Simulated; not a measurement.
# A defect in a wire: Cu wire along [110], 3 atoms a period, Si in place of one Cu, part 2 of 3

What does the defect do to the conductance?

DFT PBE, plane waves, PAW; relaxation of a wire's period (the session's first sound run).

So far. Step 2 (Relaxation of atoms and period): The cell's length comes to 2.397 Å with spin left out.

## Step 3: Bands of the perfect wire

This step: DFT PBE, plane waves, PAW; channels and complex bands of a perfect wire.

At the relaxed period the Bloch states of the perfect wire are found at each energy: those that move forward count the open channels, and those that decay describe how a disturbance dies away inside the wire itself. An energy step of 0.05 eV is too coarse for the program's thermal average, and saves time.

Contents of input.yaml:

```yaml
crystal:
  lattice:
    - [8.615, 0.0, 0.0]
    - [0.0, 9.367, 0.0]
    - [0.0, 0.0, 2.3965541914]
  atoms:
    - { symbol: Cu, position: [0.396886986, 0.370883344, 0.0] }
    - { symbol: Cu, position: [0.600886505, 0.499989197, 0.5] }
    - { symbol: Cu, position: [0.396886986, 0.62909505, 0.0] }
kpoints:
  mp_grid: { grid: [1, 1, 34] }
scf:
  occupations: { method: fermi_dirac, width: 0.05 }
hamiltonian:
  xc: pbe
output:
  transmission:
    e_range: [-1.5, 1.5]
    de: 0.05
    kmesh: [1, 1]
    reduced_basis: true
    leads: [[0, 0]]
basis:
  ecutwfc: "340 eV"
```

On the command line:

```sh
> dft run input.yaml --threads 8 --pin off --max-ram 16384MiB --backend cpu --events-out ev --progress --plain --runs-dir out
```

Numbers of over 12 decimals in the logs are rounded to 6 here.

The log of the run:

```text
Warning: basis.ecutwfc = 340 eV is below the records' recommended 420 eV, and the density's cutoff is lower with it unless basis.ecutrho_ratio is high enough to keep the records' density cutoff: compare with a run at a higher cutoff
[...]
Crystal: 3 atoms, lattice volume = 193.394 Å³
Basis set: ecut = 340 eV, 2775 PW (Γ)
Bands: 35, of which v1, the nominal top of the filled ones, is band 29 counted from 1 (28 counted from 0)
Symmetry: 4 space group operations
[...]
k-points: 18 of 34
[...]
SCF iter   1: F=—  HF=-19871.917285 eV  |F-HF|=—  |Δ(HF+E_count)|=         —  Δρ=4.28e-3  dr2=5.16e-2  ethr=1.77e-3  ⟨swp⟩=7.1  Hψ=2826  notcnv=0
[...]
SCF iter   8: F=-19871.909458 eV  HF=-19871.909458 eV  |F-HF|=3.57e-8  |Δ(HF+E_count)|=   3.53e-7  Δρ=5.66e-6  dr2=7.06e-8  ethr=1.75e-10  ⟨swp⟩=8.0  Hψ=2198  notcnv=0
SCF 1 converged in 8 iterations: F = -19871.909458 eV  dr2 = 7.06e-8
[...]
transmission: 3 of 18 steps passed
transmission: 6 of 18 steps passed
[...]
transmission: 18 of 18 steps passed
SCF converged after 8 iterations
Free energy (F): -19871.909458 eV
[...]
Internal energy: -19871.896955 eV  (E = F + TS)
E sigma→0 (E₀):  -19871.903206 eV
Entropy (-TS):   -0.012503 eV (-4.168 meV/atom)
Fermi energy:    -0.707612 eV
[...]
--- Band table (eV; the first three rows and the last of 18) ---
  k-point 0: bands = [... 25 lower, -1.7549, -1.7108, -1.6990, -1.4678, -1.2940, 0.8020, 1.6665, 1.6748, ... 2 higher]
  k-point 1: bands = [... 25 lower, -1.7793, -1.7263, -1.7180, -1.4347, -1.2621, 0.8411, 1.7028, 1.7046, ... 2 higher]
  k-point 2: bands = [... 25 lower, -1.8369, -1.7699, -1.7686, -1.3530, -1.1743, 0.9547, 1.7931, 1.8095, ... 2 higher]
  k-point 17: bands = [... 25 lower, -1.9205, -1.5157, 0.9548, 1.3588, 3.4637, 4.9141, 5.6539, 5.7204, ... 2 higher]
--- Transmission ---
  basis      : 569 plane waves across, 3 finite elements along
  points     : 1, standing for a mesh of 1 x 1
  energies   : 61 from -1.500000 to 1.500000 eV about the Fermi level, 0.050000 eV apart; the leads are filled to 0.000000 eV, and channels, transmission and decay are at 0.000000 eV
  crystal 0  : Cu3, at the sites [0, 0], period 2.3966 Å: whole cells are its period
    offset         : up to 0.0000 Å between an atom of the period and one for which it stands
    channels       : 3.000000e0 a spin
    conductance    : none, the energies end too early or step too widely for 300 K: set another output.transmission.e_range or a lower de, or, where they end at an eighth of basis.ecutwfc, a higher one
```

Run time: 21 s. Hardware: 8 threads of Arm Neoverse V2, shared host; peak memory 1.2 GiB.

The column dr2 measures how far the density is from self-consistency, as an energy; F and HF (Harris–Foulkes) agree once it is small.

Numbers from this step:

```yaml
energy_at_zero_smearing: -19871.9032 eV
channels_at_the_energy_nearest_the_fermi_level_one_spin: 3
band_gap: 0 eV
```

Table of open channels of the lead, one spin by energy, zero at the Fermi level:

energy (eV), open channels of the lead, one spin and a bar from the least value:
```
    -1.50       6.00 #################
    -1.40       9.00 ##############################
    -1.35       8.00 ##########################
    -1.25       4.00 #########
    -1.20       5.00 #############
    -1.10       5.00 #############
    -1.00       3.00 ####
    -0.95       2.00 
    -0.85       2.00 
    -0.75       2.00 
    -0.70       2.00 
    -0.60       2.00 
    -0.55       3.00 ####
    -0.45       3.00 ####
    -0.35       3.00 ####
    -0.30       3.00 ####
    -0.20       3.00 ####
    -0.10       3.00 ####
    -0.05       3.00 ####
     0.00       3.00 ####
     0.05       3.00 ####
     0.10       3.00 ####
     0.20       3.00 ####
     0.30       3.00 ####
     0.35       3.00 ####
     0.45       3.00 ####
     0.55       3.00 ####
     0.60       3.00 ####
     0.70       3.00 ####
     0.75       3.00 ####
     0.85       3.00 ####
     0.95       3.00 ####
     1.00       3.00 ####
     1.10       3.00 ####
     1.20       3.00 ####
     1.25       3.00 ####
     1.35       3.00 ####
     1.40       3.00 ####
     1.50       3.00 ####
```

The slowest values at each energy, most degenerate partners merged, listed up to 1.5 1/Å. The Im kz of the slowest decaying states by energy, zero at the Fermi level:

| energy (eV) | decay 1 (Å⁻¹) | decay 2 (Å⁻¹) | decay 3 (Å⁻¹) | decay 4 (Å⁻¹) |
| --- | --- | --- | --- | --- |
| -1.50 | 0.103 | 0.122 | 0.248 | 0.392 |
| -1.40 | 0.144 | 0.173 | 0.389 | 0.631 |
| -1.25 | 0.0484 | 0.126 | 0.168 | 0.267 |
| -1.15 | 0.186 | 0.259 | 0.298 | 0.337 |
| -1.00 | 0.0541 | 0.1000 | 0.215 | 0.379 |
| -0.90 | 0.117 | 0.156 | 0.201 | 0.216 |
| -0.80 | 0.0723 | 0.0763 | 0.171 | 0.237 |
| -0.65 | 0.104 | 0.245 | 0.284 | 0.323 |
| -0.55 | 0.307 | 0.309 | 0.351 | 0.479 |
| -0.40 | 0.330 | 0.383 | 0.385 | 0.493 |
| -0.30 | 0.341 | 0.398 | 0.428 | 0.500 |
| -0.20 | 0.348 | 0.410 | 0.468 | 0.506 |
| -0.05 | 0.354 | 0.424 | 0.512 | 0.522 |
| 0.00 | 0.355 | 0.427 | 0.513 | 0.538 |
| 0.05 | 0.355 | 0.430 | 0.514 | 0.555 |
| 0.20 | 0.352 | 0.436 | 0.514 | 0.601 |
| 0.30 | 0.348 | 0.437 | 0.513 | 0.630 |
| 0.40 | 0.342 | 0.438 | 0.510 | 0.658 |
| 0.55 | 0.329 | 0.435 | 0.504 | 0.698 |
| 0.65 | 0.317 | 0.432 | 0.498 | 0.722 |
| 0.80 | 0.296 | 0.424 | 0.486 | 0.758 |
| 0.90 | 0.279 | 0.417 | 0.477 | 0.780 |
| 1.00 | 0.259 | 0.409 | 0.467 | 0.802 |
| 1.15 | 0.223 | 0.395 | 0.448 | 0.833 |
| 1.25 | 0.192 | 0.383 | 0.435 | 0.852 |
| 1.40 | 0.127 | 0.364 | 0.411 | 0.872 |
| 1.50 | 0.0366 | 0.349 | 0.393 | 0.870 |

At the computed energy nearest the Fermi level there are 3 channels a spin.

## Step 4: Relaxing the junction

This step: DFT PBE, plane waves, PAW; relaxation of a junction in a wire, ends held.

System of this step: Cu wire along [110], 3 atoms a period, Si in place of one Cu. The cell holds 27 atoms: 26 Cu and 1 Si. Its edges and angles: a = 8.615 Å, b = 9.367 Å, c = 21.569 Å, α = 90.0°, β = 90.0°, γ = 90.0°. Regions: held atoms, 18 atoms (18 Cu); free atoms, 9 atoms (8 Cu and 1 Si). Vacuum lies along a and b. The structure's axis is c.

9 atoms at the defect are free to relax, while 18 stay where the perfect wire has them, so that the ends still repeat as a lead. The cutoff is set under the files' recommended one to save time.

Contents of input.yaml:

```yaml
crystal:
  lattice:
    - [8.615, 0.0, 0.0]
    - [0.0, 9.367, 0.0]
    - [0.0, 0.0, 21.5689877222]
  atoms:
    - { symbol: Cu, position: [0.396886986, 0.370883344, 0.0] }
    - { symbol: Cu, position: [0.600886505, 0.499989197, 0.055555556] }
    - { symbol: Cu, position: [0.396886986, 0.62909505, 0.0] }
    - { symbol: Cu, position: [0.396886986, 0.370883344, 0.111111111] }
    - { symbol: Cu, position: [0.600886505, 0.499989197, 0.166666667] }
    - { symbol: Cu, position: [0.396886986, 0.62909505, 0.111111111] }
    - { symbol: Cu, position: [0.396886986, 0.370883344, 0.222222222] }
    - { symbol: Cu, position: [0.600886505, 0.499989197, 0.277777778] }
    - { symbol: Cu, position: [0.396886986, 0.62909505, 0.222222222] }
    - { symbol: Cu, position: [0.396886986, 0.370883344, 0.333333333] }
    - { symbol: Cu, position: [0.600886505, 0.499989197, 0.388888889] }
    - { symbol: Cu, position: [0.396886986, 0.62909505, 0.333333333] }
    - { symbol: Cu, position: [0.396886986, 0.370883344, 0.444444444] }
    - { symbol: Si, position: [0.600886505, 0.499989197, 0.5], spin: 0.3 }
    - { symbol: Cu, position: [0.396886986, 0.62909505, 0.444444444] }
    - { symbol: Cu, position: [0.396886986, 0.370883344, 0.555555556] }
    - { symbol: Cu, position: [0.600886505, 0.499989197, 0.611111111] }
    - { symbol: Cu, position: [0.396886986, 0.62909505, 0.555555556] }
    - { symbol: Cu, position: [0.396886986, 0.370883344, 0.666666667] }
    - { symbol: Cu, position: [0.600886505, 0.499989197, 0.722222222] }
    - { symbol: Cu, position: [0.396886986, 0.62909505, 0.666666667] }
    - { symbol: Cu, position: [0.396886986, 0.370883344, 0.777777778] }
    - { symbol: Cu, position: [0.600886505, 0.499989197, 0.833333333] }
    - { symbol: Cu, position: [0.396886986, 0.62909505, 0.777777778] }
    - { symbol: Cu, position: [0.396886986, 0.370883344, 0.888888889] }
    - { symbol: Cu, position: [0.600886505, 0.499989197, 0.944444444] }
    - { symbol: Cu, position: [0.396886986, 0.62909505, 0.888888889] }
magnetization:
  spin_polarized: true
kpoints:
  mp_grid: { grid: [1, 1, 1] }
scf:
  occupations: { method: fermi_dirac, width: 0.1 }
hamiltonian:
  xc: pbe
relax:
  constraints:
    - { sites: [0, 1, 2, 3, 4, 5, 6, 7, 8, 18, 19, 20, 21, 22, 23, 24, 25, 26] }
  f_tol: 0.07
  max_steps: 30
basis:
  ecutwfc: "340 eV"
```

The log of the run:

```text
[...]
Warning: crystal.symmetry: narrowed to the stabiliser of the relax constraints — unitary ops 4 → 2; lowered at sites 9, 11, 18, 20 (the operations that carried what is held of a site onto what its image site leaves free; the constrained walk keeps no symmetry that its constraints do not admit)
[...]
Crystal: 27 atoms, lattice volume = 1740.546 Å³
Basis set: ecut = 340 eV, 24721 PW (Γ), exchange–correlation on 108×120×270 points (8 copies of the dense FFT grid, shifted against one another)
Bands: 299, of which v1, the nominal top of the filled ones, is band 249 counted from 1 (248 counted from 0)
Symmetry: 2 space group operations
k-points: 1
[...]
Starting moments: Σ|m| = 0.3 μB on 1 of 27 sites
[...]
SCF iter   1: F=—  HF=-172873.487632 eV  |F-HF|=—  |Δ(HF+E_count)|=         —  Δρ=4.14e-2 (↑4.13e-2 ↓4.14e-2)  dr2=8.05e1  dr2_m=4.74e-3  M=0.113 μB ∫|m|=0.136 μB  β_m=0.30  ethr=3.10e-3  ⟨swp⟩=8.0  Hψ=2734  notcnv=0  defer=6
[...]
spin=Collinear: LDOS preconditioning applied to the charge; magnetization (m = ρ↑ − ρ↓) channel mixes plain (no charge-response kernel on spin).
SCF iter   2: F=—  HF=-172859.681512 eV  |F-HF|=—  |Δ(HF+E_count)|=    1.38e1  Δρ=8.55e-3 (↑8.29e-3 ↓8.55e-3)  dr2=6.70e0  dr2_m=2.24e-3  M=0.098 μB ∫|m|=0.121 μB  β_m=0.30  ethr=3.10e-3  ⟨swp⟩=3.0  Hψ=1286  notcnv=0  defer=44
[...]
SCF iter   6: F=—  HF=-172858.504698 eV  |F-HF|=—  |Δ(HF+E_count)|=   3.67e-2  Δρ=1.38e-3 (↑1.31e-3 ↓1.38e-3)  dr2=1.18e-1  dr2_m=2.56e-4  M=0.050 μB ∫|m|=0.061 μB  β_m=0.30  ethr=5.78e-5  ⟨swp⟩=2.0  Hψ=894  notcnv=0  defer=46
[...]
spin-set hold released at iteration 6 (site moments contracting): the magnetisation degrees of freedom join the quasi-Newton model from the next iteration; the mixer history was flushed
SCF iter   7: F=—  HF=-172858.517991 eV  |F-HF|=—  |Δ(HF+E_count)|=   1.33e-2  Δρ=8.28e-4 (↑7.59e-4 ↓8.28e-4)  dr2=5.46e-2  dr2_m=1.63e-4  M=0.043 μB ∫|m|=0.052 μB  β_m=0.55  ethr=2.37e-5  ⟨swp⟩=1.0  Hψ=552  notcnv=0  defer=46
[...]
SCF iter  12: F=-172858.530980 eV  HF=-172858.530992 eV  |F-HF|=1.19e-5  |Δ(HF+E_count)|=   1.07e-6  Δρ=1.98e-5 (↑1.98e-5 ↓1.93e-5)  dr2=3.85e-5  dr2_m=1.70e-7  M=0.001 μB ∫|m|=0.002 μB  ethr=2.01e-8  ⟨swp⟩=2.0  Hψ=1541  notcnv=0
WARN: the starting moments were not kept: the SCF closed with an absolute magnetisation of 2.0e-3 μB, where they sum to 0.3 μB in size (1 site). That is at most 0.1 of that sum. Measured as dr2_m measures the in/out step, that magnetisation stands 4.0e-8 eV from none, at or under the dr2_threshold of 1.0e-4 eV: it is no larger than a step whose dr2_m would equal this threshold. The system may hold no moment; this SCF [...]
SCF 1 converged in 12 iterations: F = -172858.530980 eV  dr2 = 3.85e-5
[...]
relax step   1: F+E_penalty+E_count = -172858.53097968 eV  Δ(F+E_penalty+E_count) = +0.000e0 eV  max|allowed force component| = 7.092e-1 eV/Å  Δτ_max = 0.0000 Å  (12 SCF iters, dr2 threshold 1.00e-4 eV, accepted)
[...]
Starting moments: Σ|m| = 0.3 μB on 1 of 27 sites; this step starts from the density that it was given
[...]
SCF iter   6: F=-172858.579173 eV  HF=-172858.579184 eV  |F-HF|=1.11e-5  |Δ(HF+E_count)|=   1.17e-5  Δρ=1.41e-5 (↑1.38e-5 ↓1.41e-5)  dr2=1.26e-5  dr2_m=1.62e-8  M=0.000 μB ∫|m|=0.000 μB  ethr=6.31e-9  ⟨swp⟩=3.0  Hψ=1400  notcnv=0
the starting moments were not kept: the SCF closed with an absolute magnetisation of 4.1e-4 μB, where they sum to 0.3 μB in size (1 site). That is at most 0.1 of that sum. Measured as dr2_m measures the in/out step, that magnetisation stands 3.0e-9 eV from none, at or under the dr2_threshold of 3.1e-5 eV: it is no larger than a step whose dr2_m would equal this threshold.
SCF 2 converged in 6 iterations: F = -172858.579173 eV  dr2 = 1.26e-5
[...]
relax step   2: F+E_penalty+E_count = -172858.57917330 eV  Δ(F+E_penalty+E_count) = -4.819e-2 eV  max|allowed force component| = 5.161e-1 eV/Å  Δτ_max = 0.0521 Å  (6 SCF iters, dr2 threshold 3.14e-5 eV, accepted)
SCF iter   1: F=—  HF=-172858.671192 eV  |F-HF|=—  |Δ(HF+E_count)|=         —  Δρ=1.19e-3 (↑1.16e-3 ↓1.19e-3)  dr2=9.42e-2  dr2_m=3.22e-4  M=0.001 μB ∫|m|=0.061 μB  β_m=0.30  ethr=2.02e-4  ⟨swp⟩=4.5  Hψ=1531  notcnv=0  defer=46
[...]
SCF iter   8: F=-172858.640663 eV  HF=-172858.640667 eV  |F-HF|=4.24e-6  |Δ(HF+E_count)|=   2.39e-6  Δρ=6.72e-6 (↑6.72e-6 ↓6.10e-6)  dr2=5.61e-6  dr2_m=2.62e-8  M=0.000 μB ∫|m|=0.001 μB  ethr=3.34e-9  ⟨swp⟩=2.0  Hψ=1886  notcnv=0
[...]
SCF 3 converged in 8 iterations: F = -172858.640663 eV  dr2 = 5.61e-6
relax step   3: F+E_penalty+E_count = -172858.64066279 eV  Δ(F+E_penalty+E_count) = -6.149e-2 eV  max|allowed force component| = 4.607e-2 eV/Å  Δτ_max = 0.1764 Å  (8 SCF iters, dr2 threshold 1.66e-5 eV, accepted)
[...]
SCF iter   5: F=-172858.640668 eV  HF=-172858.640668 eV  |F-HF|=2.43e-8  |Δ(HF+E_count)|=  5.53e-10  Δρ=4.71e-7 (↑4.51e-7 ↓4.71e-7)  dr2=2.84e-8  dr2_m=1.02e-10  M=0.000 μB ∫|m|=0.000 μB  ethr=2.01e-11  ⟨swp⟩=3.0  Hψ=1392  notcnv=0
[...]
SCF 4 converged in 5 iterations: F = -172858.640668 eV  dr2 = 2.84e-8
relax step   4: F+E_penalty+E_count = -172858.64066754 eV  Δ(F+E_penalty+E_count) = -4.752e-6 eV  max|allowed force component| = 4.580e-2 eV/Å  Δτ_max = 0.0000 Å  (5 SCF iters, accepted)
SCF converged after 5 iterations
Magnetization: 0.0001 μB (249.0000 up, 249.0000 down)
Absolute magnetization: 0.0001 μB (∫|ρ↑−ρ↓|, with the PAW one-centre terms)
[...]
Per-site moments (μB) at R_I (Å): [(7.255048242374339e-7, 0.988579), (4.838303601932888e-7, 0.988579), (7.255048236640895e-7, 0.988579), (1.0622184502593422e-6, 0.988579), (4.804669717957494e-7, 0.988579), (1.06221844987677e-6, 0.988579), (2.3946912010754724e-7, 0.978045), (2.2670206666483017e-7, 0.988579), (2.3946911958469874e-7, 0.978045), (5.08351822213581e-7, 0.978045), (9.605400002217755e-7, 0.966736), (5.083518 [...]
Free energy (F): -172858.640668 eV
[...]
Internal energy: -172857.992047 eV  (E = F + TS)
E sigma→0 (E₀):  -172858.316357 eV
Entropy (-TS):   -0.648620 eV (-24.023 meV/atom)
Fermi energy:    -0.581428 eV
[...]
--- Forces (eV/Å), atoms counted from 1 ---
  atom   1  Cu     0.01120314    -0.10403913     0.00036630
  atom   2  Cu     0.04001427    -0.00000000     0.00163379
  atom   3  Cu     0.01120314     0.10403913     0.00036630
  atom   4  Cu    -0.02034822    -0.08389264     0.00120680
  atom   5  Cu     0.05602584    -0.00000000     0.00723151
  atom   6  Cu    -0.02034822     0.08389264     0.00120680
  atom   7  Cu    -0.04750180    -0.10033326    -0.06973605
  atom   8  Cu     0.05868665    -0.00000000     0.07289612
  atom   9  Cu    -0.04750180     0.10033326    -0.06973605
  atom  10  Cu     0.01173734    -0.01674413     0.01661323
  atom  11  Cu    -0.01142397    -0.00000000     0.00845189
  atom  12  Cu     0.01173734     0.01674413     0.01661323
  atom  13  Cu    -0.01827835    -0.04289721    -0.00882754
  atom  14  Si     0.01144065     0.00000000    -0.00156061
  atom  15  Cu    -0.01827835     0.04289721    -0.00882754
  atom  16  Cu    -0.01899221    -0.04579755     0.01002327
  atom  17  Cu    -0.01020014     0.00000000    -0.01537526
  atom  18  Cu    -0.01899221     0.04579755     0.01002327
  atom  19  Cu     0.01824459    -0.09969424     0.11670397
  atom  20  Cu     0.01294505     0.00000000    -0.13254932
  atom  21  Cu     0.01824459     0.09969424     0.11670397
  atom  22  Cu    -0.04273026    -0.09773101    -0.02405847
  atom  23  Cu     0.05414057     0.00000000    -0.00947781
  atom  24  Cu    -0.04273026     0.09773101    -0.02405847
  atom  25  Cu    -0.01974985    -0.08392843    -0.00639625
  atom  26  Cu     0.04115048     0.00000000    -0.00301392
  atom  27  Cu    -0.01974985     0.08392843    -0.00639625
  max |Σ_I F_I| component: 5.18e-5 eV/Å
--- Relaxed structure (4 steps of the walk, 4 accepted, 0 SCFs on fresh bases) ---
  F+E_penalty+E_count = -172858.64066754 eV   max|allowed force component| = 4.580e-2 eV/Å
  atoms:
    - { symbol: Cu, position: [0.396886986, 0.370883344, 0.0] }
    - { symbol: Cu, position: [0.600886505, 0.499989197, 0.055555556] }
    - { symbol: Cu, position: [0.396886986, 0.62909505, 0.0] }
    - { symbol: Cu, position: [0.396886986, 0.370883344, 0.111111] }
    - { symbol: Cu, position: [0.600886505, 0.499989197, 0.166666667] }
    - { symbol: Cu, position: [0.396886986, 0.62909505, 0.111111] }
    - { symbol: Cu, position: [0.396886986, 0.370883344, 0.222222] }
    - { symbol: Cu, position: [0.600886505, 0.499989197, 0.277777778] }
    - { symbol: Cu, position: [0.396886986, 0.62909505, 0.222222] }
    - { symbol: Cu, position: [0.398279, 0.368893, 0.332145] }
    - { symbol: Cu, position: [0.597521, 0.499989197, 0.391365] }
    - { symbol: Cu, position: [0.398279, 0.631086, 0.332145] }
    - { symbol: Cu, position: [0.389710, 0.365345, 0.443771] }
    - { symbol: Si, position: [0.574389, 0.499989197, 0.499627] }
    - { symbol: Cu, position: [0.389710, 0.634633, 0.443771] }
    - { symbol: Cu, position: [0.389799, 0.365425, 0.555222] }
    - { symbol: Cu, position: [0.597791, 0.499989197, 0.608032] }
    - { symbol: Cu, position: [0.389799, 0.634554, 0.555222] }
    - { symbol: Cu, position: [0.396886986, 0.370883344, 0.666666667] }
    - { symbol: Cu, position: [0.600886505, 0.499989197, 0.722222222] }
    - { symbol: Cu, position: [0.396886986, 0.62909505, 0.666666667] }
    - { symbol: Cu, position: [0.396886986, 0.370883344, 0.777777778] }
    - { symbol: Cu, position: [0.600886505, 0.499989197, 0.833333333] }
    - { symbol: Cu, position: [0.396886986, 0.62909505, 0.777777778] }
    - { symbol: Cu, position: [0.396886986, 0.370883344, 0.888889] }
    - { symbol: Cu, position: [0.600886505, 0.499989197, 0.944444444] }
    - { symbol: Cu, position: [0.396886986, 0.62909505, 0.888889] }
```

It took 31 s on 8 threads; peak memory 2.2 GiB; 3.9 min of CPU time.

Step by step:

| step | energy less that of the first step (eV) | largest force component (eV/Å) |
| --- | --- | --- |
| 1 | 0.0000 | 0.7092 |
| 2 | -0.0482 | 0.5161 |
| 3 | -0.1097 | 0.0461 |
| 4 | -0.1097 | 0.0458 |

The atoms that moved most (Å):

| atom | dx | dy | dz | length |
| --- | --- | --- | --- | --- |
| Si14 | -0.228 | 0.000 | -0.008 | 0.228 |
| Cu13 | -0.062 | -0.052 | -0.015 | 0.082 |
| Cu15 | -0.062 | 0.052 | -0.015 | 0.082 |
| Cu18 | -0.061 | 0.051 | -0.007 | 0.080 |
| Cu16 | -0.061 | -0.051 | -0.007 | 0.080 |
| Cu17 | -0.027 | 0.000 | -0.066 | 0.072 |
| Cu11 | -0.029 | 0.000 | 0.053 | 0.061 |
| Cu10 | 0.012 | -0.019 | -0.026 | 0.034 |

This step gave:

```
energy at zero smearing : -172858.3164 eV
```

The largest force component on a free atom ends at 0.046 eV/Å, under the limit of 0.07. Si ends nearest to Cu at 2.34 Å, Cu at 2.35 Å, Cu at 2.36 Å, Cu at 2.36 Å, Cu at 2.36 Å and Cu at 2.36 Å.

[end of part 2 of 3]

[Logs are printed without paths, hosts, clocks, repeated set-up lines and the standing remarks that a program may print on its own settings, such as how far it seeks lower states.]

[Hosts, paths, dates, database ids (printed as entryN), source tags and the programs' standing remarks are cut or masked in the printed files.]
